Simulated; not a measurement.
# LaSi (FeB type): a single-point run

Aim: a sound single-point run of LaSi (FeB type). The structure is shown as the input types it.

Computed with an electronic-structure code (DFT PBE, scalar-relativistic, plane waves, PAW, unless a step's input says otherwise).

2 further runs of the same task are left out: 2 that didn't finish.

## (1) The starting structure

It takes space group Pnma (No. 62, orthorhombic). The conventional cell has a = 8.454 Å, b = 4.011 Å, c = 6.059 Å, α = 90.00°, β = 90.00°, γ = 90.00°. Around La (site symmetry m) lie 7 Si at 3.15 to 3.30 Å. Si (site symmetry m) is surrounded by 2 Si at 2.52 Å and 7 La at 3.15 to 3.30 Å.

Structure file:

```
La Si
1.0
     8.45420    0.00000    0.00000
     0.00000    4.01069    0.00000
     0.00000    0.00000    6.05930
La Si
4 4
Direct
  0.82012 0.25000 0.11375
  0.32012 0.25000 0.38625
  0.17988 0.75000 0.88625
  0.67988 0.75000 0.61375
  0.96674 0.25000 0.61660
  0.46674 0.25000 0.88340
  0.03326 0.75000 0.38340
  0.53326 0.75000 0.11660
```

## (2) Running it

input.yaml

```yaml
crystal:
  lattice:
    - [8.4541976744, 0.0, 0.0]
    - [0.0, 4.0106926519, 0.0]
    - [0.0, 0.0, 6.0592952057]
  atoms:
    - { symbol: La, position: [0.8201191987, 0.25, 0.1137525727] }
    - { symbol: La, position: [0.3201191987, 0.25, 0.3862474273] }
    - { symbol: La, position: [0.1798808013, 0.75, 0.8862474273] }
    - { symbol: La, position: [0.6798808013, 0.75, 0.6137525727] }
    - { symbol: Si, position: [-0.0332610645, 0.25, 0.6165985161] }
    - { symbol: Si, position: [0.4667389355, 0.25, 0.8834014839] }
    - { symbol: Si, position: [1.0332610645, 0.75, 0.3834014839] }
    - { symbol: Si, position: [0.5332610645, 0.75, 0.1165985161] }
basis:
  ecutwfc: "30 meV"
  ecutrho_ratio: 4
kpoints:
  mp_grid: { grid: [4, 8, 6] }
hamiltonian:
  xc: pbe
scf:
  occupations: { method: gaussian, width: 0.05 }
  max_iter: 60
output:
  forces: true
  stress: true
```

Launch:

```console
$ dft run input.yaml --threads 4 --pin off --max-ram 8192MiB --backend cpu --events-out ev --progress --plain --runs-dir out
```

What happens when this is run?

Nothing was computed: the input was turned down at the start. Its message: «inconsistent input (basis.ecutwfc, kpoints): the smallest per-k basis holds n_pw = 0 plane waves (k-point 1, counted from 0 among those solved) but the deck needs at least 31 band(s) per channel ...»

Look at the input: basis.ecutwfc is 30 meV. The unit is at fault. At this value the smallest basis holds 0 plane waves, fewer than the 31 bands to be solved.

Remedy: set basis.ecutwfc to 420.
